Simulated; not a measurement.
The cell is an ordered 8-atom cell of B2SbP on the zincblende lattice (R3m); cell and atoms were relaxed with r2SCAN. Space group R3m (No. 160), trigonal; conventional cell a = 3.474 Å, c = 34.073 Å, 14.84 Å³ an atom. P is surrounded by 4 B at 1.93–2.10 Å; P is surrounded by 4 B at 1.96–2.09 Å; Sb is surrounded by 4 B at 2.17–2.29 Å; Sb is surrounded by 4 B at 2.18–2.24 Å; B is surrounded by 4 P at 1.96–2.10 Å; B is surrounded by 3 P at 2.09 Å and 1 Sb at 2.29 Å; B is surrounded by 4 Sb at 2.17–2.24 Å; B is surrounded by 1 P at 1.93 Å and 3 Sb at 2.18 Å.

```yaml
crystal:
  lattice:
    - [1.73696, 1.00283, 11.35754]
    - [-1.73696, 1.00283, 11.35754]
    - [0.00000, -2.00567, 11.35754]
  atoms:
    - { symbol: P, position: [0.00252, 0.00252, 0.00252] }
    - { symbol: P, position: [0.74521, 0.74521, 0.74521] }
    - { symbol: Sb, position: [0.49691, 0.49691, 0.49691] }
    - { symbol: Sb, position: [0.25410, 0.25410, 0.25410] }
    - { symbol: B, position: [0.68759, 0.68759, 0.68759] }
    - { symbol: B, position: [0.42962, 0.42962, 0.42962] }
    - { symbol: B, position: [0.18822, 0.18822, 0.18822] }
    - { symbol: B, position: [0.94582, 0.94582, 0.94582] }
```

The questions ask for values computed with an electronic-structure code on this geometry. Values at 0 K without nuclear motion; no magnetic order is allowed, and the phase may be a hypothetical one.

Given (8×8×8 mesh): With r2SCAN the valence top lies at Γ and the conduction bottom at k = (0.185, -0.242, -0.242), 0.43 eV higher; the smallest vertical gap, at Γ, is 1.19 eV.

(1) How does the gap change from r2SCAN to PBE+SOC (8×8×8)?

(2) Estimate the gap with HSE06 on 6×6×6.

(3) What does PBE0 give for the gap (6×6×6 mesh)?

## Answers

(1) The PBE+SOC gap is indirect, 0.25 eV (Γ to k = (0.185, -0.242, -0.242)), below the direct gap of 0.96 eV at Γ. The gap differs by -0.18 eV from r2SCAN's.

(2) With HSE06 the valence top lies at Γ and the conduction bottom at k = (0.185, -0.242, -0.242), 0.88 eV higher; the smallest vertical gap, at Γ, is 1.73 eV. The gap differs by +0.45 eV from r2SCAN's.

(3) With PBE0 the valence top lies at Γ and the conduction bottom at k = (0.185, -0.242, -0.242), 1.54 eV higher; the smallest vertical gap, at Γ, is 2.39 eV. The gap differs by +1.11 eV from r2SCAN's.

Only the levels marked +SOC include spin-orbit coupling.

Where an edge lies off the special points, it is a point of the mesh or the k point where a search put PBE's edge or least direct gap, reused for the other functionals, whose own edges may lie a little apart.

Coordinates of k points refer to the reciprocal vectors of the primitive cell of the runs.

PBE's own run along the path (0.37 eV) came before the search for the edges and missed one, so it isn't listed.

Timing: 7 timed runs behind this (inputs of 8 atoms) needed 8.8 s to 5.6 min of wall time each (median 46 s), on 4 threads of Arm Neoverse V2. Among them: PBE band structure, 8.8 s; r2SCAN single point, 15 s; PBE relaxation, 37 s; r2SCAN relaxation, 64 s; PBE0 single point, 5.5 min; HSE06 single point, 5.6 min. Launch command: `dft run input.yaml --threads 4 --pin off --max-ram 6451MiB --backend cpu --events-out ev --progress --plain --runs-dir out`. This isn't a like-for-like benchmark. The hosts were shared, so the times are rough. The program was a development build.
